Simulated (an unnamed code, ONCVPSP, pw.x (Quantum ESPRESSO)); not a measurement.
# From atom to crystal: ONCV potential for Os (Z = 76)

- Element: osmium
- Generator: ONCVPSP 4.0.1
- Type: optimised norm-conserving Vanderbilt (ONCV)
- Functional: LDA (Perdew-Wang 92)
- Relativity: scalar-relativistic
- Frozen core: [Kr] 4d10 4f14
- Valence charge: 16
- Reference configuration: 5s2 5p6 5d6 6s1.75 6p0.25
- Partial waves: 5s+6s: rc 1.45 bohr, ncon 4, nbas 8, qcut 8.7 1/bohr, 2 projectors; 5p+6p: rc 2.25 bohr, ncon 4, nbas 8, qcut 7.7 1/bohr, 2 projectors; 5d: rc 2.25 bohr, ncon 4, nbas 9, qcut 8 1/bohr, 2 projectors, debl 3.5 Ha
- Local potential: polynomial inside 1.00 bohr (lpopt 5, dvloc0 1 Ha)
- Core correction: polynomial model core, fcfact 0.65

Atomic tests: cutoffs needed: 28 Ha and 33 Ha (the cutoffs (Ha) at which the residual kinetic energy of the hardest occupied pseudo-wave falls to 1 and 0.1 mHa per electron); ghost test: no bound ghost flagged; GHOST(+) flagged for s at 50.1 eV; configuration tests: 1 of 4 tests not solved or not reliable.

Crystal test: fcc Os in pw.x 7.5, no spin, 15³ k-points, Fermi–Dirac smearing 0.01 Ry, cutoffs 80/320 Ry. The reference is all-electron LAPW (unnamed code) with the same functional, mesh and smearing; V0 and B0 come from Birch–Murnaghan fits to the pressures at five volumes. Errors are pseudo minus all-electron; Δ is the rms difference of the E(V) curves that follow from these fits, minima aligned, over ±6 % about the mean V0. Mesh and smearing are coarse, so the numbers serve the comparison and aren't converged zero-temperature values; the lattice is a test structure that the element need not adopt.

```json
{"V (Å³/atom)": "13.048", "P all-electron (GPa)": "25.89", "P pseudo (GPa)": "18.47"}
{"V (Å³/atom)": "13.392", "P all-electron (GPa)": "12.24", "P pseudo (GPa)": "5.53"}
{"V (Å³/atom)": "13.735", "P all-electron (GPa)": "0.40", "P pseudo (GPa)": "-5.65"}
{"V (Å³/atom)": "14.078", "P all-electron (GPa)": "-9.85", "P pseudo (GPa)": "-15.29"}
{"V (Å³/atom)": "14.422", "P all-electron (GPa)": "-18.72", "P pseudo (GPa)": "-23.65"}
```

All-electron: a0 = 3.803 Å (V0 = 13.75 Å³/atom), B0 = 438.1 GPa.

Pseudopotential: mean pressure error (GPa): -6.11; a0 (Å): 3.785; a0 error (%): -0.47; B0 error (%): +0.9; Δ (meV/atom): 18.6. Atomic configuration tests: 1 of 4 tests not solved or not reliable.

**Question.** At the middle volume, how do free energy and pressure move when the wave cutoff is lowered (ecutrho kept at four times it)?

**Answer.**

| cutoff (Ry) | shift of F (meV/atom) | shift of P (GPa) |
| --- | --- | --- |
| 36 | +2004.6 | -78.30 |
| 48 | +290.5 | -19.15 |
| 64 | +10.6 | -1.24 |

The run at the middle volume (120 k-points, 8 iterations) took about 22 s on one core of a shared host (Intel(R) Xeon(R) Platinum 8488C, 192 threads, 744 GiB, load 55).
